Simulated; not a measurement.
This trial cell of Be3ZnSe4 was written down by chemical analogy (P-43m, No. 215). Its size is a guess.

```
CELL_PARAMETERS angstrom
5.22000 0.00000 0.00000
0.00000 5.22000 0.00000
0.00000 0.00000 5.22000
ATOMIC_POSITIONS crystal
Be 0.50000 0.50000 0.00000
Be 0.50000 0.00000 0.50000
Be 0.00000 0.50000 0.50000
Zn 0.00000 0.00000 0.00000
Se 0.26200 0.73800 0.73800
Se 0.73800 0.73800 0.26200
Se 0.73800 0.26200 0.73800
Se 0.26200 0.26200 0.26200
```

Level of theory: DFT PBE, scalar-relativistic, plane waves, PAW. Cutoff 420 eV, Gaussian smearing, Γ-centred meshes. Cell and atoms relax first on a coarse mesh, the cell is then made exact in the group found at 0.06 to 0.08 Å, and last on a converged mesh; the steps can't lower the symmetry of their start. No spin polarisation.

A guess keeps its type if space group and coordination stay and the shape of the cell changes little (axis ratios within about 15 %, angles within 6°); the volume may change.

**Question.** Will the relaxed cell still be of the starting type?

**Answer.** It keeps its type. The symmetry stays P-43m (No. 215). The volume per atom grows by 5.8 %, from 17.8 to 18.8 Å³. The shortest distance goes from 2.23 Å (Be–Se) to 2.27 Å (Be–Se). Counting neighbours within 15 % of an atom's shortest distance, the start has Be 4, Se 4, Zn 4 and the end Be 4, Se 4, Zn 4.

The zero of energy is the elements' standard structures at the same level; no fitted shifts are applied.

**Question.** At what energy does it end?

**Answer.** −0.748 eV/atom. Whether it is stable depends on the other phases of the system, which aren't compared here.

The last run used a 4×4×4 mesh for its 8-atom cell and Gaussian smearing of 0.02 eV. The reference form of Se is held partly by dispersion forces, which this level lacks. Symmetry constrained the relaxation, so the result can be a saddle point.

Time and hardware: of two of the runs behind this (PBE cell relaxation; inputs of 8 atoms), the shorter took 6.8 s of wall time and the longer 6.9 s, on one thread of Intel Xeon 6975P-C (Granite Rapids). Launch command: `dft run input.yaml --threads 1 --pin off --max-ram 2560MiB --backend cpu --events-out ev --progress --plain --runs-dir out`. The hosts were shared, and the program was a development build.
